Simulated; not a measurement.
The calculation used an electronic-structure code, DFT PBE, scalar-relativistic, plane waves, PAW. All cells share a 420 eV cutoff and Γ-centred k meshes spaced about 0.3 Å⁻¹ or finer (0.25 for metals, 2π included). No spin polarisation.

These are static total energies at zero pressure.

Two forms of Zn2CdN2 were relaxed alike.

A.

```
Zn Cd N
1.0
     0.00000    3.83031    4.63614
     3.70782    0.00000    4.63614
     3.70782    3.83031    0.00000
Zn Cd N
4 2 4
Cartesian
  3.7078 3.8303 3.2485
  3.7078 3.8303 6.0237
  5.5617 5.7455 8.3418
  5.5617 5.7455 5.5666
  0.0000 0.0000 0.0000
  1.8539 1.9152 2.3181
  3.7078 5.4492 4.6361
  3.7078 2.2114 4.6361
  5.5617 4.1265 6.9542
  5.5617 7.3644 6.9542
```

B.

```
Zn Cd N
1.0
     1.74990    1.01030    6.81016
    -1.74990    1.01030    6.81016
     0.00000   -2.02061    6.81016
Zn Cd N
2 1 2
Direct
  0.71643 0.71643 0.71643
  0.28357 0.28357 0.28357
  0.50000 0.50000 0.50000
  0.60248 0.60248 0.60248
  0.39752 0.39752 0.39752
```

Question: Which form is favoured at zero pressure, and by what margin per atom?

Answer: B is lower, by 87 meV/atom. A has space group Fddd (No. 70), 13.2 Å³/atom and a gap of 0.02 eV on its mesh; B has space group R-3m (No. 166), 14.4 Å³/atom and no gap. Counting N atoms around Cd and Zn (those within 1.25 times the shortest such distance or 1.15 times the sum of covalent radii; a plus sign parts nearer from farther groups), A has Zn 4, Cd 2 and B has Zn 3+1, Cd 2. The lower one is the more open, so pressure narrows the difference. Even the lower one lies +0.26 eV/atom against the reference forms of the elements (uncorrected), so neither is stable at this level. In A, around Zn lie 4 N at 2.10–2.13 Å, 3 Zn at 2.70–2.78 Å and 2 Cd at 2.82 Å; around Cd lie 2 N at 2.21 Å and 4 Zn at 2.82 Å; N has 4 Zn at 2.10–2.13 Å and 1 Cd at 2.21 Å. In B, Zn is surrounded by 3 N at 2.04 Å and 1 N at 2.33 Å; around Cd lie 2 N at 2.09 Å; N has 3 Zn at 2.04 Å, 1 Cd at 2.09 Å and 1 Zn at 2.33 Å. Both come from trial cells of a structure search, whose lowest cell (P3m1, 22.6 Å³/atom) lies 76 meV/atom below the lower of the two.

The zero gap of R-3m may come from the functional, which often closes small gaps. Trial moments fell under 0.15 μB along the way in R-3m; another start might hold them. Small gaps are read on the mesh alone, and bands can cross between its points. With atoms moved at random, B came back. A had no clear such test and can be a saddle point. Some structure types and database cells were kept out of the candidates from the start, so a known form may be missing.

Wall time of the runs, where recorded: PBE single point (2 runs, 5 atoms), 17 s each; PBE cell relaxation (3 runs, 5 to 10 atoms), 36 s to 8.2 min each. They ran on one thread of Intel Xeon Platinum 8375C (Ice Lake). Launch command: `dft run input.yaml --threads 1 --pin off --max-ram 2560MiB --backend cpu --events-out ev --progress --plain --runs-dir out`. Each time covers all that its run computed. The hosts were shared, and the program was a development build.
